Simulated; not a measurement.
The calculation used DFT PBE, scalar-relativistic, plane waves, PAW. All cells share a 420 eV cutoff and Γ-centred k meshes spaced at most about 0.3 Å⁻¹ (about 0.25 or finer for metals, 2π included). No spin polarisation.

All energies are static (0 K, no zero-point motion).

Two forms of ZrIn₂Se₃ were relaxed alike.

A.

```
Zr In Se
1.0
     3.89535    0.00000    0.00000
     0.00000    3.89535    0.00000
     0.00000    0.00000   10.49253
Zr In Se
1 2 3
Direct
  0.00000 0.00000 0.50000
  0.00000 0.50000 0.23853
  0.50000 0.00000 0.76147
  0.50000 0.50000 0.00000
  0.00000 0.00000 0.00000
  0.50000 0.50000 0.50000
```

B.

```
Zr In Se
1.0
     3.91710    0.00000    0.00000
     0.00000    3.91710    0.00000
     0.00000    0.00000    9.20992
Zr In Se
1 2 3
Direct
  0.50000 0.50000 0.00000
  0.50000 0.00000 0.69886
  0.00000 0.50000 0.30114
  0.50000 0.00000 0.36557
  0.00000 0.50000 0.63443
  0.00000 0.00000 0.00000
```

Task: Which would you expect to be lower, and how large is the difference?

Result: B is lower, by 232 meV/atom. A has space group P-4m2 (No. 115), 26.5 Å³/atom and no gap on its mesh; B has space group P-4m2 (No. 115), 23.6 Å³/atom and no gap. Counting Se atoms around In and Zr (those within 1.25 times the shortest such distance or 1.15 times the sum of covalent radii, 1.27 where that leaves under three; a plus sign parts nearer from farther groups; the shortest distance is added where it exceeds 1.18 times the sum of covalent radii), A has Zr 4, In 6 from 3.2 Å and B has Zr 4, In 5+2. The denser one is the lower, and pressure would at first widen the difference. In A, Zr has 4 Se at 2.75 Å and 4 In at 3.36 Å; around In lie 4 Se at 3.17 Å, 2 Se at 3.36 Å, 2 Zr at 3.36 Å and 4 In at 3.90 Å; Se on its first site has 4 Se at 2.75 Å and 4 In at 3.17 Å; 2 more sites not described. In B, Zr is surrounded by 4 Se at 2.77 Å and 4 In at 3.40 Å; around In lie 4 Se at 2.83 Å, 1 Se at 3.07 Å, 2 Se at 3.40 Å and 2 Zr at 3.40 Å; around Se on a site of symmetry 2mm lie 4 In at 2.83 Å and 1 In at 3.07 Å; 1 more site not described. Both come from invented guesses. The lowest form computed isn't among them: it has Zr and In ordered on caesium chloride sites, space group P4/mmm (No. 123), 23.1 Å³/atom and lies 205 meV/atom below the best shown.

Cells relaxed within their symmetry can be saddle points. Some types were kept out of the candidates beforehand, so the set may lack a known form.
